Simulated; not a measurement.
**Structure types of GaP compared at 19 GPa**

Structure types of GaP are relaxed in primitive cells with their symmetry kept at 19 GPa, on PAW files; LAPW relaxes the small cells further and takes the PAW cell for the others (marked *). The enthalpy is E + pV at zero temperature, without zero-point motion. Only the types listed were tried, and differences under about 5 meV/atom are mesh noise. The real phase may be another.

Computed with an electronic-structure code; functional PBE, scalar-relativistic. Settings: Fermi–Dirac smearing of 0.05 eV, no spin polarisation. Methods: LAPW: all electrons, basis error target 0.5 meV/atom; PAW: frozen-core files, cutoff 420 eV.

k meshes: rocksalt 15×15×15, CsCl 15×15×15, zincblende 13×13×13, wurtzite 10×10×6, NiAs 11×11×7.

Q: Order the types by LAPW enthalpy, lowest first.
A. CsCl
B. zincblende
C. rocksalt
D. NiAs
E. wurtzite

A: B (0 meV/atom), E (8 meV/atom), C (29 meV/atom), D (81 meV/atom), A (290 meV/atom).

```json
{"start type": "rocksalt", "ends as": "rocksalt, Fm-3m", "a, b, c (Å)": "4.904, 4.904, 4.904", "V (Å³/atom)": "14.74", "H − H(lowest), LAPW (meV/atom)": "29.1", "same, PAW": "27.3"}
{"start type": "CsCl", "ends as": "CsCl, Pm-3m", "a, b, c (Å)": "3.033, 3.033, 3.033", "V (Å³/atom)": "13.94", "H − H(lowest), LAPW (meV/atom)": "290.0", "same, PAW": "287.6"}
{"start type": "zincblende", "ends as": "zincblende, F-43m", "a, b, c (Å)": "5.203, 5.203, 5.203", "V (Å³/atom)": "17.60", "H − H(lowest), LAPW (meV/atom)": "0.0", "same, PAW": "0.0"}
{"start type": "wurtzite*", "ends as": "wurtzite, P6_3mc", "a, b, c (Å)": "3.661, 3.661, 6.063", "V (Å³/atom)": "17.59", "H − H(lowest), LAPW (meV/atom)": "8.3", "same, PAW": "8.3"}
{"start type": "NiAs*", "ends as": "NiAs, P6_3/mmc", "a, b, c (Å)": "3.414, 3.414, 5.883", "V (Å³/atom)": "14.84", "H − H(lowest), LAPW (meV/atom)": "81.2", "same, PAW": "79.5"}
```

Q: Split the lead of zincblende over wurtzite into energy and pV.

A: For wurtzite less zincblende: ΔE = +9.4 meV/atom, and p·ΔV = 19 GPa × -0.0095 Å³ × 6.242 meV/(GPa·Å³) = -1.1 meV/atom, together 8.3 meV/atom. zincblende wins by its internal energy, though it is the less dense.

Time and hardware: 10 timed runs behind this (inputs of 2 to 4 atoms) took 7 to 72 s of wall time each (median 27 s), on one thread of Intel Xeon Platinum 8488C (Sapphire Rapids). Launch command: `dft run input.yaml --threads 1 --pin off --max-ram 3584MiB --backend cpu --events-out ev --progress --plain --runs-dir out`. The hosts were shared, so the times are rough. The program was a development build.
